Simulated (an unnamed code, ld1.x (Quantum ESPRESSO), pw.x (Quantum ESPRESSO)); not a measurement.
## Ta: does the TM potential hold in the solid?

```
Element                 : tantalum (Ta)
Generator               : ld1.x (Quantum ESPRESSO) 7.5
Type                    : norm-conserving Troullier–Martins (Kleinman–Bylander form)
Functional              : PBE
Relativity              : scalar-relativistic
Frozen core             : [Xe] 4f14
Valence charge          : 5
Reference configuration : 5d3 6s0 6p0 (charge +2)
Partial waves           : 6s (bound, empty): rc 2.20 bohr; 5d (bound): rc 1.65 bohr; 6p (bound, empty): rc 2.95 bohr
Local potential         : the p channel
Core correction         : Bessel-smoothed model core inside 0.80 bohr
```

Atomic tests: cutoffs needed: 30 Ry and 35 Ry (the cutoffs (Ry, on a coarse ladder) from which the occupation-weighted sum of valence levels, in a spherical-Bessel basis at the reference potential, stays within 10 and 1 mRy of its value at 400 Ry); ghost test: no extra level below or beside the all-electron valence levels (s, d, p, f tested) (spherical-Bessel basis up to 400 Ry, 20 bohr box); configuration tests: 1 of 7 tests not solved or not reliable.

Crystal test: diamond Ta in pw.x 7.5, no spin, 8³ k-points, Fermi–Dirac smearing 0.01 Ry, cutoffs 50/200 Ry. The reference is all-electron LAPW (unnamed code) with the same functional, mesh and smearing; V0 and B0 come from Birch–Murnaghan fits to the pressures at five volumes. Errors are pseudo minus all-electron; Δ is the rms difference of the E(V) curves that follow from these fits, minima aligned, over ±6 % about the mean V0. Mesh and smearing are coarse, so the numbers serve the comparison and aren't converged zero-temperature values; the lattice is a test structure that the element need not adopt.

All-electron: a0 = 6.108 Å (V0 = 28.49 Å³/atom), B0 = 68.6 GPa.

Problem. How far does the potential miss the all-electron equation of state?

Solution. mean pressure error (GPa): +7.85. The pressure does not cross zero within the volumes sampled, so no fit is given. The largest radius (2.95 bohr) exceeds half the bond length (2.50 bohr), so the spheres overlap, which is one possible source of error among others. This is a poor potential for the solid. The free energy does not fall steadily as the cutoff rises, most likely since the density grid, which shrinks with it, is too coarse for the model core; the lower cutoffs are not converged. Atomic configuration tests: 1 of 7 tests not solved or not reliable.

| V (Å³/atom) | P all-electron (GPa) | P pseudo (GPa) |
| --- | --- | --- |
| 27.063 | 3.83 | 13.33 |
| 27.775 | 1.81 | 10.46 |
| 28.487 | -0.00 | 8.03 |
| 29.199 | -1.63 | 5.22 |
| 29.911 | -3.08 | 3.15 |

Problem. At the middle volume, how do free energy and pressure move when the wave cutoff is lowered (ecutrho kept at four times it)?

Solution.

```json
{"cutoff (Ry)": "22", "shift of F (meV/atom)": "-8682.2", "shift of P (GPa)": "+232.93"}
{"cutoff (Ry)": "30", "shift of F (meV/atom)": "-908.2", "shift of P (GPa)": "-26.51"}
{"cutoff (Ry)": "40", "shift of F (meV/atom)": "-831.2", "shift of P (GPa)": "+31.33"}
```

The run at the middle volume (29 k-points, 12 iterations) took about 16 s on one core of a shared host (Neoverse-V1, 32 threads, 247 GiB, load 16).
